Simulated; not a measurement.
# Te2Pt (1T (CdI2) bulk type): optical response by level, part 2 of 2

How does Te2Pt (1T (CdI2) bulk type) absorb light if electrons and holes don't interact? Plan: optics with PBE on 6×6×4; optics with r2SCAN on 6×6×4; optics with LDA on 6×6×4.

Plane waves, PAW; no local fields, no excitons; no spin-orbit coupling unless a run is so named. Earlier steps stand in the parts before.

### 4 Optics, LDA

input.yaml

```yaml
crystal:
  lattice:
    - [4.0381770501, 0.0, 0.0]
    - [-2.019088525, 3.4971639103, 0.0]
    - [0.0, 0.0, 5.310961571]
  atoms:
    - { symbol: Pt, position: [0.0, 0.0, 0.0] }
    - { symbol: Te, position: [0.3333333333, 0.6666666667, 0.2568463257] }
    - { symbol: Te, position: [0.6666666667, 0.3333333333, 0.7431536743] }
kpoints:
  mp_grid: { grid: [6, 6, 4] }
hamiltonian:
  xc: lda
scf:
  occupations: { method: fermi_dirac, width: 0.02 }
output:
  optics: { e_range: [0, 12], de: 0.05, sigma: 0.1 }
```

On the command line:

```sh
> dft run input.yaml --threads 4 --pin off --max-ram 3686MiB --backend cpu --events-out ev --progress --plain --runs-dir out
```

The log of the run:

```text
Warning: RAYON_NUM_THREADS=4 ignored (pool sized by the plan → 4); use --threads N
Engine: dft, x86_64-unknown-linux-gnu
Pseudopotentials: kind: paw
Pseudopotential: Pt, paw, valence charge 18, recommended cutoff 420 eV (normal), Pt.paw
Pseudopotential: Te, paw, valence charge 16, recommended cutoff 420 eV (normal), Te.paw
Functional definition: SPW92
  exchange = slater_x
  correlation = pw_c
Crystal: 3 atoms, lattice volume = 75.002 Å³
Basis set: ecut = 420 eV, 1433 PW (Γ)
Bands: 30, of which v1, the nominal top of the filled ones, is band 25 counted from 1 (24 counted from 0)
Symmetry: 12 space group operations
Space group: P-3m1 (ITA 164), of the structure as read, at distance tolerance 4.2e-5 Å
k-points: 24 of 144
Non-local potential: Pt, projectors of the file, l = 0: 3, l = 1: 2, l = 2: 2, l = 3: 1
Non-local potential: Te, projectors of the file, l = 0: 2, l = 1: 2, l = 2: 2, l = 3: 2
PAW form: soft (Blöchl's): semilocal exchange-correlation on the pseudo side does not see the compensation charge
PAW frozen core: Pt, regenerated for the run's functional, and the local potential with it (the file was generated under x = pbe(κ = 0.804, μ = 0.2195149727645171), c = pbe(β = 0.06672455060314922))
PAW frozen core: Te, regenerated for the run's functional, and the local potential with it (the file was generated under x = pbe(κ = 0.804, μ = 0.2195149727645171), c = pbe(β = 0.06672455060314922))
PAW one-centre angular grid: Pt, 590 points (default); XC on 64 Gauss nodes
PAW one-centre angular grid: Te, 590 points (default); XC on 64 Gauss nodes
Initial density: superposition of atomic densities (neutral atoms: chi_scale 0, normalization atom), corrected by the library's trained network
Initial wavefunctions: pseudopotential atomic-orbital guess
Functional: x = slater, c = lda
SCF iter   1: F=—  HF=-25900.607405 eV  |F-HF|=—  |Δ(HF+E_count)|=         —  Δρ=6.11e-3  dr2=1.82e-2  ethr=1.77e-3  ⟨swp⟩=6.8  Hψ=3189  notcnv=0
preconditioner: auto → LDOS  [insulator: Δε(μ)=0.046 eV  Ē_g=8.888 eV  σ=0.020 eV  W_gap=0.51  n_scr=22 (ndim 8)  ℏωp=20.1 eV  f_vac=0.015  D(μ)=1.24/eV (n_scr^D=2)  ε∞_Penn≈6.1  β→1.0]
SCF iter   2: F=—  HF=-25900.604953 eV  |F-HF|=—  |Δ(HF+E_count)|=   2.45e-3  Δρ=3.71e-3  dr2=1.25e-2  ethr=3.64e-5  ⟨swp⟩=3.0  Hψ=1635  notcnv=0  defer=15
SCF iter   3: F=—  HF=-25900.601348 eV  |F-HF|=—  |Δ(HF+E_count)|=   3.60e-3  Δρ=9.95e-4  dr2=8.49e-4  ethr=2.50e-5  ⟨swp⟩=2.8  Hψ=1373  notcnv=0  defer=15
SCF iter   4: F=—  HF=-25900.601138 eV  |F-HF|=—  |Δ(HF+E_count)|=   2.10e-4  Δρ=1.27e-4  dr2=8.62e-6  ethr=1.70e-6  ⟨swp⟩=2.9  Hψ=1305  notcnv=0  defer=15
SCF iter   5: F=—  HF=-25900.601120 eV  |F-HF|=—  |Δ(HF+E_count)|=   1.79e-5  Δρ=3.68e-5  dr2=1.24e-6  ethr=1.72e-8  ⟨swp⟩=2.0  Hψ=1209  notcnv=0  defer=15
SCF iter   6: F=—  HF=-25900.601122 eV  |F-HF|=—  |Δ(HF+E_count)|=   2.28e-6  Δρ=1.14e-5  dr2=9.51e-8  ethr=2.47e-9  ⟨swp⟩=2.0  Hψ=1204  notcnv=0  defer=15
SCF iter   7: F=—  HF=-25900.601122 eV  |F-HF|=—  |Δ(HF+E_count)|=   1.88e-9  Δρ=3.03e-6  dr2=4.32e-9  ethr=1.90e-10  ⟨swp⟩=2.0  Hψ=1206  notcnv=0  defer=15
SCF iter   8: F=—  HF=-25900.601122 eV  |F-HF|=—  |Δ(HF+E_count)|=   1.67e-9  Δρ=4.41e-7  dr2=1.07e-10  ethr=8.63e-12  ⟨swp⟩=2.4  Hψ=969  notcnv=0  defer=15
SCF iter   9: F=-25900.601122 eV  HF=-25900.601122 eV  |F-HF|=0.00e0  |Δ(HF+E_count)|=  2.91e-11  Δρ=5.68e-8  dr2=1.44e-12  ethr=1.00e-12  ⟨swp⟩=5.9  Hψ=2005  notcnv=0
SCF 1 converged in 9 iterations: F = -25900.601122 eV  dr2 = 1.44e-12
Optics k sum: 0 of 24 k-points
[...]
SCF converged after 9 iterations
Free energy (F): -25900.601122 eV
Harris-Foulkes:  -25900.601122 eV  (|F-HF|=0.00e0)
Internal energy: -25900.599612 eV  (E = F + TS)
E sigma→0 (E₀):  -25900.600367 eV
Entropy (-TS):   -0.001510 eV (-0.503 meV/atom)
Fermi energy:    13.007084 eV
--- Per-component energies (eV) ---
  E_band       = -730.968008
  E_kinetic    = 1003.616387
  E_local      = -4605.774525  (includes V_loc(G=0)·N_el)
  E_nonlocal   = -403.197364
  E_hartree    = 2424.806945
  E_xc         = -509.261502
  E_vxc        = -514.021645  (∫ρ·V_xc dr)
  E_paw        = -18198.345032  (= ΣΔE_a)
  E_vpaw       = -1061.204561  (= ΣTr[D̂ρ^β])
  E_aug_tail   = -0.000175  (compensation charges beyond the density's cutoff)
  E_ewald      = -5614.265538
  E_core_change = 1.821192  (= ΣΔE_core)
  E_smearing   = -0.001510  (= −TS)
  E_closure    = 0.000000  (closes the sum)
  Σ components = -25900.601122   (vs F -25900.601122, Δ=0.00e0)
--- Band table (eV; the first three rows and the last of 24) ---
  k-point 0: bands = ["-86.1900", "-40.3405", "-40.3405", "-40.2630", "-24.3550", "-24.3550", "-24.3427", "-24.3397", "-24.3373", "-24.3373", "-24.3371", "-24.3371", "-24.3321", "-24.3321", "-0.9037", "2.2634", "6.4013", "7.4102", "7.4102", "9.3293", "9.3293", "10.3700", "12.5762", "12.5762", "14.1026", "14.1026", "14.4124", "15.8416", "17.0865", "19.0295"]
  k-point 1: bands = ["-86.1900", "-40.3405", "-40.3405", "-40.2630", "-24.3528", "-24.3528", "-24.3425", "-24.3399", "-24.3399", "-24.3399", "-24.3377", "-24.3377", "-24.3312", "-24.3312", "-0.6376", "1.5285", "7.3802", "7.4487", "7.4487", "9.3147", "9.3147", "10.4389", "12.2184", "12.2184", "13.0331", "14.6573", "14.6573", "16.3256", "18.0344", "18.6872"]
  k-point 2: bands = ["-86.1900", "-40.3405", "-40.3405", "-40.2631", "-24.3493", "-24.3493", "-24.3436", "-24.3436", "-24.3423", "-24.3401", "-24.3383", "-24.3383", "-24.3305", "-24.3305", "-0.1293", "0.6676", "7.4884", "7.4884", "8.4765", "9.3021", "9.3021", "10.7006", "11.5509", "11.9508", "11.9508", "15.2083", "15.2083", "17.1520", "18.2271", "18.2271"]
  k-point 23: bands = ["-86.1900", "-40.3427", "-40.3427", "-40.2628", "-24.3492", "-24.3492", "-24.3473", "-24.3434", "-24.3364", "-24.3364", "-24.3355", "-24.3330", "-24.3330", "-24.3329", "1.3237", "1.3237", "7.1193", "7.1193", "7.1574", "9.0114", "9.0114", "9.0258", "9.5905", "10.4147", "10.4147", "15.3365", "15.3365", "18.7003", "19.5867", "19.5867"]
```

It took 40 s on 4 threads of Intel Xeon 6975P-C (Granite Rapids), shared host; peak memory 0.92 GiB.

From the head of optics.tsv:

```
# eps2_relative_error = 0.0033
# drude_weight_relative_error = 0.0120
# drude_damping_ev = 0e0
# drude_plasma_energy_squared_ev2(xx yy zz xy xz yz) = 20.426750 20.426750 17.797932 -0.000000 0.000000 -0.000000
# drude_plasma_energy_ev(xx yy zz) = 4.519596 4.519596 4.218760
# f_sum_n_eff(xx yy zz) = 14.846703 14.846703 13.672552 of n_electrons = 50.000000
# n_bands = 30
# valid_up_to_ev = 4.957754
```

The dielectric function from optics.tsv (yy equals xx), one row in 7 (narrow peaks fall between the rows), cut at 5.0 eV, above which the bands summed leave lines out:

```
E (eV)  ε₂ xx  ε₂ zz     ε₁ xx     ε₁ zz
  0.05  15.27  15.68  -8074.50  -7035.00
  0.40  35.59  30.55    -59.31    -68.95
  0.75  54.02  33.46     -1.31    -12.67
  1.10  43.62  21.68      1.17      2.34
  1.45  41.25  24.30     -6.80      8.36
  1.80  33.37  31.11    -10.41      4.86
  2.15  23.45  27.53    -17.34     -9.48
  2.50  13.86  17.75    -12.93     -9.70
  2.85   9.48  12.68     -8.82     -7.62
  3.20   7.41   8.79     -5.71     -6.36
  3.55   6.44   6.48     -3.08     -3.86
  3.90   8.19   6.90     -1.34      0.54
  4.25   8.08  10.24     -2.71     -2.33
  4.60   6.73   7.32     -2.35     -3.62
  4.95   6.72   6.74     -1.63     -2.85
```

Tallest peaks of ε₂ in the range shown (mean of the periodic axes): 30.5 at 0.20 eV, 47.7 at 0.70 eV, 38.6 at 1.30 eV. The bands are partly filled, so the low end hangs on the mesh and the damping.

### 5 Comparison

```
 level   mesh                    tallest peak of ε₂  time
   PBE  6×6×4  48.1 at 0.75 eV (complete to 4.9 eV)  43 s
r2SCAN  6×6×4  46.5 at 0.90 eV (complete to 5.2 eV)  47 s
   LDA  6×6×4  47.7 at 0.70 eV (complete to 5.0 eV)  40 s
```

### 6 Summary of results

The summary covers parts 1 to 2.

```
                  quantity                                 value
   tallest peak of ε₂, PBE  48.1 at 0.75 eV (complete to 4.9 eV)
tallest peak of ε₂, r2SCAN  46.5 at 0.90 eV (complete to 5.2 eV)
   tallest peak of ε₂, LDA  47.7 at 0.70 eV (complete to 5.0 eV)
```

What this shows: The bands overlap (by 1.2 to 1.3 eV on the mesh), so no ε∞ is quoted there; free carriers add a Drude term, which without damping shows in ε₁ alone. For such bands the peaks and the Drude weight on a 6×6×4 mesh aren't converged.
